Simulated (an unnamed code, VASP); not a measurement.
**Cr: VASP beside the unnamed code**

```
Cr
1.0
    -1.42400    1.42400    1.42400
     1.42400   -1.42400    1.42400
     1.42400    1.42400   -1.42400
Cr
1
Direct
  0.00000 0.00000 0.00000
```

Alike in both runs: functional PBE; k mesh 28 × 28 × 28; occupations gaussian, width 0.1 eV; no spin polarisation.

The unnamed code relaxed the structure, and its values are those at the end. VASP's run is a single point on that final structure, the one shown.

|  | VASP | unnamed code |
| --- | --- | --- |
| version | VASP 6.6.1 | unnamed code |
| potentials or method | VASP PAW PBE potentials, release 64 (Cr_pv) | scalar-relativistic, plane waves, PAW |
| plane-wave cutoff (eV) | 520 | 420 |
| valence electrons in the cell | 12 | 14 |

```csv
,VASP,unnamed code,unnamed code less VASP
gap on the k mesh at the Fermi level (eV),none,none,-
pressure (GPa),-0.5,0.0,+0.51
```

A gap of «none» marks a metal or a gap that the smearing closes. The two sets of potentials don't hold the same shells in valence.

Caveats: the run has no spin polarisation. Spin polarisation is off, so any magnetic state and its effect on volume and gap are missing.
